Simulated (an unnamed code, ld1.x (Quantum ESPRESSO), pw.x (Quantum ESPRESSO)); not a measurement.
**From atom to crystal: TM potential for molybdenum**

* Element: molybdenum (Mo)
* Generator: ld1.x (Quantum ESPRESSO) 7.5
* Type: norm-conserving Troullier–Martins (Kleinman–Bylander form)
* Functional: PBEsol
* Relativity: scalar-relativistic
* Frozen core: [Kr]
* Valence charge: 6
* Reference configuration: 4d5 5s1 5p0
* Partial waves: 5p (bound, empty): rc 4.20 bohr; 4d (bound): rc 2.00 bohr; 5s (bound): rc 2.30 bohr
* Local potential: the s channel
* Core correction: none

Crystal test: fcc Mo in pw.x 7.5, no spin, 14³ k-points, Fermi–Dirac smearing 0.01 Ry, cutoffs 55/220 Ry. The reference is all-electron LAPW (unnamed code) with the same functional, mesh and smearing; V0 and B0 come from Birch–Murnaghan fits to the pressures at five volumes. Errors are pseudo minus all-electron; Δ is the rms difference of the E(V) curves that follow from these fits, minima aligned, over ±6 % about the mean V0. Mesh and smearing are coarse, so the numbers serve the comparison and aren't converged zero-temperature values; the lattice is a test structure that the element need not adopt.

```csv
V (Å³/atom),P all-electron (GPa),P pseudo (GPa)
14.770,14.63,35.64
15.158,6.95,26.32
15.547,0.18,18.05
15.936,-5.80,10.73
16.324,-11.08,4.24
```

All-electron: a0 = 3.963 Å (V0 = 15.56 Å³/atom), B0 = 253.7 GPa.

Pseudopotential: mean pressure error (GPa): +18.02. The pressure does not cross zero within the volumes sampled, so no fit is given. The largest radius (4.20 bohr) exceeds half the bond length (2.65 bohr), so the spheres overlap, which is one possible source of error among others. This is a poor potential for the solid.

Task: At the middle volume, how do free energy and pressure move when the wave cutoff is lowered (ecutrho kept at four times it)?

Result:

```csv
cutoff (Ry),shift of F (meV/atom),shift of P (GPa)
25,+2229.4,-82.29
33,+282.4,-17.85
44,+5.6,-0.73
```

The run at the middle volume (104 k-points, 9 iterations) took about 7.3 s on one core of a shared host (Neoverse-V1, 32 threads, 247 GiB, load 9).
